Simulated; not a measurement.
GaN as a honeycomb monolayer, relaxed with r2SCAN: 3 runs, each a construction of maximally localised Wannier functions. The sheet's in-plane cell has a = 3.181 Å, b = 3.181 Å (γ = 120.0°), and its outermost atoms lie 0.00 Å apart along the normal. Ga is surrounded by 3 N at 1.84 Å; N is surrounded by 3 Ga at 1.84 Å. Values at 0 K without nuclear motion; no magnetic order is allowed, and the phase may be a hypothetical one.

```yaml
crystal:
  lattice:
    - [3.18064, 0.00000, 0.00000]
    - [-1.59032, 2.75452, 0.00000]
    - [0.00000, 0.00000, 24.60000]
  atoms:
    - { symbol: Ga, position: [0.33333, 0.66667, 0.33333] }
    - { symbol: N, position: [0.66667, 0.33333, 0.33333] }
```
The sheet repeats along a and b alone.

Windows count from the top of the filled bands; a dash means that no such window was set (without an outer window there is no disentanglement).

| functional | SCF mesh | trial orbitals | functions | mesh | window (eV) | frozen (eV) | Ω total (Å²) | Ω invariant (Å²) | largest spread (Å²) | least projectability | interpolation miss of the model's filled bands (eV, to the nearest computed level) |
| --- | --- | --- | --- | --- | --- | --- | --- | --- | --- | --- | --- |
| PBE | 9×9×1 | N p | 3 | 6×6×1 | – | – | 4.73 | 4.64 | 1.59 | 0.75 | 0.057 |
| r2SCAN | 9×9×1 | N p | 3 | 6×6×1 | – | – | 4.61 | 4.53 | 1.55 | 0.77 | 0.051 |
| PBE+SOC | 9×9×1 | N p | 6 | 6×6×1 | – | – | 9.45 | 9.28 | 1.59 | 0.75 | – |

Only the levels marked +SOC include spin-orbit coupling.

Cost: 3 timed runs behind this (inputs of 2 atoms) needed 2.4 to 11 s of wall time each, on 4 threads of Arm Neoverse V2. Launch command: `dft run input.yaml --threads 4 --pin off --max-ram 5529MiB --backend cpu --events-out ev --progress --plain --runs-dir out`. The hosts were shared, so the times are rough. The program was a development build.
